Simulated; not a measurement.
These are results of an electronic-structure code, DFT PBE, scalar-relativistic, plane waves, PAW, and for the lanthanide a 4f-in-core norm-conserving potential, not measurements. All cells share a 630 eV cutoff and Γ-centred k meshes spaced about 0.3 Å⁻¹ or finer (0.25 for metals, 2π included). No spin polarisation in the final relaxations.

All energies are static (0 K, no zero-point motion). All come from trial cells, and lower structures may exist.

Task: These unrelaxed guesses for Ca₄Dy are each relaxed within their symmetry. Order them by the energy at which they end, lowest first.
A.

```cif
data_structure
_symmetry_space_group_name_H-M 'P4/mmm'
_symmetry_Int_Tables_number 123
_cell_length_a 3.7279
_cell_length_b 3.7279
_cell_length_c 9.9034
_cell_angle_alpha 90.000
_cell_angle_beta 90.000
_cell_angle_gamma 90.000
_cell_volume 137.63
loop_
_atom_site_label
_atom_site_type_symbol
_atom_site_symmetry_multiplicity
_atom_site_Wyckoff_symbol
_atom_site_fract_x
_atom_site_fract_y
_atom_site_fract_z
_atom_site_occupancy
Ca1 Ca 1 a 0.00000 0.00000 0.00000 1
Ca2 Ca 2 h 0.50000 0.50000 0.81741 1
Ca3 Ca 1 b 0.00000 0.00000 0.50000 1
Dy1 Dy 1 d 0.50000 0.50000 0.50000 1
```

B.

```cif
data_structure
_symmetry_space_group_name_H-M 'Cmmm'
_symmetry_Int_Tables_number 65
_cell_length_a 7.9366
_cell_length_b 8.4428
_cell_length_c 3.5308
_cell_angle_alpha 90.000
_cell_angle_beta 90.000
_cell_angle_gamma 90.000
_cell_volume 236.59
loop_
_atom_site_label
_atom_site_type_symbol
_atom_site_symmetry_multiplicity
_atom_site_Wyckoff_symbol
_atom_site_fract_x
_atom_site_fract_y
_atom_site_fract_z
_atom_site_occupancy
Ca1 Ca 4 g 0.27967 0.00000 0.00000 1
Ca2 Ca 4 j 0.50000 0.31845 0.50000 1
Dy1 Dy 2 a 0.00000 0.00000 0.00000 1
```

C.

```cif
data_structure
_symmetry_space_group_name_H-M 'P4mm'
_symmetry_Int_Tables_number 99
_cell_length_a 5.4388
_cell_length_b 5.4388
_cell_length_c 4.9346
_cell_angle_alpha 90.000
_cell_angle_beta 90.000
_cell_angle_gamma 90.000
_cell_volume 145.97
loop_
_atom_site_label
_atom_site_type_symbol
_atom_site_symmetry_multiplicity
_atom_site_Wyckoff_symbol
_atom_site_fract_x
_atom_site_fract_y
_atom_site_fract_z
_atom_site_occupancy
Ca1 Ca 2 c 0.00000 0.50000 0.74597 1
Ca2 Ca 1 a 0.00000 0.00000 0.52822 1
Ca3 Ca 1 a 0.00000 0.00000 0.96689 1
Dy1 Dy 1 b 0.50000 0.50000 0.20976 1
```

Result: C (ends in P4/mmm, 0 meV/atom), B (ends in Cmmm, 22 meV/atom), A (ends in P4/mmm, 119 meV/atom). Even the lowest end lies +0.38 eV/atom against the elements.

Cells relaxed within their symmetry can be saddle points. Some candidate types were left out of the draw beforehand, so a known form may be missing.

The lanthanide is trivalent by construction, without f bands, f moments or other valences. The reference runs of the other elements, and any phases without the lanthanide, used 420 eV, which shifts energies against them by under 10 meV/atom. The lanthanide's reference is the lowest of its hcp, dhcp and fcc cells.

Cost: 6 of the runs behind this (inputs of 5 atoms; 1 unconverged or failed) lasted 1.9 to 4.6 min of wall time each (median 3.4 min), on one thread of Arm Neoverse N1. Launch command: `dft run input.yaml --threads 1 --pin off --max-ram 2816MiB --backend cpu --events-out ev --progress --plain --runs-dir out`. The hosts were shared with other jobs. The program was a development build.
